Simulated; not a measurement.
BaF2 in the CdI2-type structure: a workflow

The computed numbers are results of PBE, scalar-relativistic (no spin polarisation) in a plane-wave PAW code at 420 eV, Γ-centred 10×10×6 mesh, 0.05 eV Gaussian smearing. The datasets are the program's generated set soft_2.

This is a trial structure; measured cells of the compound in the Crystallography Open Database are in space group Fm-3m.

The start:

```
Ba F
1.0
     3.79541    0.00000    0.00000
    -1.89771    3.28693    0.00000
     0.00000    0.00000    6.12279
Ba F
1 2
Direct
  0.00000 0.00000 0.00000
  0.33333 0.66667 0.25200
  0.66667 0.33333 0.74800
```

The steps in volume:

| run | level | k-mesh | kind | V (Å³/atom) | P (GPa) | E − E(final) (meV/atom) | gap on the mesh (eV) |
| --- | --- | --- | --- | --- | --- | --- | --- |
| 1 | PBE | 10×10×6 | cell and atoms relaxed | 27.82 | 0.0 | 0.0 | 5.77 |
| 2 | PBE | 10×10×6 | cell and atoms relaxed | 27.82 | 0.0 | 0.0 | 5.77 |

The cell is relaxed to zero pressure at this level.

The final structure (symmetry read at 0.01 Å). The structure is trigonal, space group P-3m1 (No. 164). The conventional cell has a = 4.203 Å, b = 4.203 Å, c = 5.454 Å, α = 90.00°, β = 90.00°, γ = 120.00°. Ba (site symmetry -3m) has 6 F at 2.62 Å as nearest neighbours. Around F (site symmetry 3m) lie 3 Ba at 2.62 Å. (Shells end 15 % past the nearest neighbour.)

- At the final geometry the gap, band path included, is 5.77 eV.
- The elastic tensor is not positive definite, so the structure is mechanically unstable (smallest eigenvalue -0.7 GPa).
- Against the elements' standard states, run alike and uncorrected, the formation energy is -3.71 eV/atom.
- The runs in the table took roughly 0.6 core-minutes.

**What lies behind the numbers.**

Formal charges Ba²⁺, F⁻ balance and leave closed shells on every ion, so a band insulator is expected, and the gap is 5.77 eV.

Shannon's ionic radii give a check on the bond lengths: Ba²⁺ with 6 neighbours 1.35 Å + F⁻ 1.30 Å = 2.65 Å against a computed mean of 2.62 Å. Sums and bonds agree within 3 %, so ion sizes set the bond lengths.

Kohn–Sham gaps of semilocal functionals lie under measured ones, often by a third or more. Scalar-relativistic only: spin–orbit splittings of the heavy atoms' levels are missing.
